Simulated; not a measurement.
# Cu started on a Li site next to a Li vacancy in rocksalt LiCl, 63 atoms, charge −1

All numbers come from an electronic-structure code (PAW, plane waves, no spin–orbit coupling) at the single k point (¼, ¼, ¼) without its symmetry partners. The atoms were relaxed with PBEsol in a fixed cell; other functionals are single points on those atoms unless said otherwise. The valence top and gap of the host come from its small cell on a dense mesh, with the band extrema sought between the mesh points, lined up by the mean potential, PBEsol gap 6.34 eV, HSE06 gap 7.95 eV, r²SCAN gap 7.46 eV. The charge correction uses an assumed dielectric constant of 11.

Relaxed structure:

```
Cl Li Cu
1.0
    10.13271    0.00000    0.00000
     0.00000   10.13271    0.00000
     0.00000    0.00000   10.13271
Cl Li Cu
32 30 1
Direct
  0.25150 0.00082 0.99694
  0.25083 0.99568 0.49894
  0.25006 0.50449 0.99914
  0.23920 0.51674 0.49466
  0.75237 0.00063 0.99798
  0.75312 0.99941 0.49830
  0.75099 0.50214 0.99706
  0.75682 0.50242 0.49912
  0.00083 0.25159 0.99691
  0.99553 0.25099 0.49888
  0.00060 0.75242 0.99810
  0.99947 0.75276 0.49835
  0.50453 0.25011 0.99917
  0.51648 0.23912 0.49454
  0.50212 0.75105 0.99693
  0.50247 0.75684 0.49915
  0.00165 0.00166 0.24711
  0.00219 0.00227 0.74925
  0.00058 0.50234 0.24693
  0.99986 0.50208 0.75043
  0.50231 0.00060 0.24666
  0.50210 0.99998 0.75065
  0.50103 0.50097 0.24325
  0.50247 0.50268 0.75145
  0.25234 0.25241 0.23980
  0.25498 0.25511 0.75522
  0.25124 0.75307 0.24582
  0.25121 0.75127 0.75039
  0.75319 0.25135 0.24577
  0.75136 0.25129 0.75041
  0.75149 0.75146 0.24712
  0.75166 0.75164 0.74918
  0.00270 0.00281 0.99885
  0.00606 0.00607 0.49755
  0.99944 0.50104 0.00061
  0.99502 0.49536 0.49756
  0.50090 0.99946 0.00060
  0.49542 0.99486 0.49754
  0.50053 0.50057 0.00573
  0.25166 0.25160 0.99911
  0.25197 0.75368 0.99935
  0.25518 0.75792 0.49761
  0.75376 0.25200 0.99936
  0.75782 0.25523 0.49752
  0.75087 0.75085 0.99862
  0.74793 0.74784 0.49770
  0.25257 0.00831 0.25444
  0.25152 0.00843 0.74233
  0.25490 0.49702 0.25071
  0.24135 0.50371 0.75627
  0.75121 0.00256 0.25052
  0.75286 0.00175 0.74588
  0.74616 0.50038 0.25446
  0.75176 0.50072 0.74275
  0.00825 0.25262 0.25433
  0.00827 0.25156 0.74233
  0.00251 0.75133 0.25059
  0.00184 0.75282 0.74589
  0.49701 0.25488 0.25059
  0.50376 0.24145 0.75620
  0.50025 0.74597 0.25443
  0.50079 0.75185 0.74274
  0.41749 0.41731 0.56175
```

Chemical potentials μ are those of reference phases of the elements at zero temperature by the same functional (the usual solids, diamond for C, grey Sn, and the molecules H2, N2, O2, F2, Cl2, Br2 and S8).

```csv
functional,E(defect) − E(host) − Σ nμ + q·E_VBM (eV),monopole (eV),alignment (eV),formation energy at E_F = VBM (eV),moment (μB),"wall time, shared host"
PBEsol,8.22,0.18,-0.06,8.34,0 (no spin),25 s on NVIDIA GB300 (relaxation)
HSE06,8.82,0.18,-0.06,8.94,0 (no spin),24 s on NVIDIA GB300
r²SCAN,8.81,0.18,-0.06,8.93,0 (no spin),6.3 s on NVIDIA GB300
```

(1) How does the monopole term follow by hand for this cubic cell?

HSE06 one-electron levels near the gap (the ten most localised at most), from the host's valence top, not corrected for the charge's images:

```
level (eV)  spin  filling  atoms sharing it  element of the atom with most weight
     -0.26  both     2.00              26.4                                spread
     -0.20  both     2.00              25.3                                spread
     -0.03  both     2.00              24.0                                spread
      0.02  both     2.00              11.8                                    Cl
      0.73  both     2.00               1.4                                    Cu
      0.83  both     2.00               1.7                                    Cu
      0.92  both     2.00               1.5                                    Cu
      1.35  both     2.00               2.0                                    Cu
      1.52  both     2.00               1.9                                    Cu
      7.97  both     0.00              10.4                                    Cu
```

r²SCAN one-electron levels near the gap (the ten most localised at most), from the host's valence top, not corrected for the charge's images:

```
level (eV)  spin  filling  atoms sharing it  element of the atom with most weight
     -0.24  both     2.00              26.4                                spread
     -0.09  both     2.00              25.9                                spread
     -0.01  both     2.00              19.8                                spread
      0.05  both     2.00              10.5                                    Cl
      1.57  both     2.00               1.2                                    Cu
      1.59  both     2.00               1.3                                    Cu
      1.69  both     2.00               1.2                                    Cu
      2.00  both     2.00               1.6                                    Cu
      2.16  both     2.00               1.6                                    Cu
      7.13  both     0.00               6.5                                    Cu
```

All elements are taken at their own reference at once; growth conditions shift these energies, within the limits that competing phases set.

The runs had no spin; a d shell or close levels can favour a state with a moment.

One k point and a cell of this size can leave errors of several tenths of an eV in such numbers.

Results:

(1) q²·α·e²/(4πε₀)/(2εL) with the Madelung constant α = 2.837 and e²/4πε₀ = 14.40 eV·Å: 1 × 2.837 × 14.40 / (2 × 11 × 10.133) = 0.18 eV.
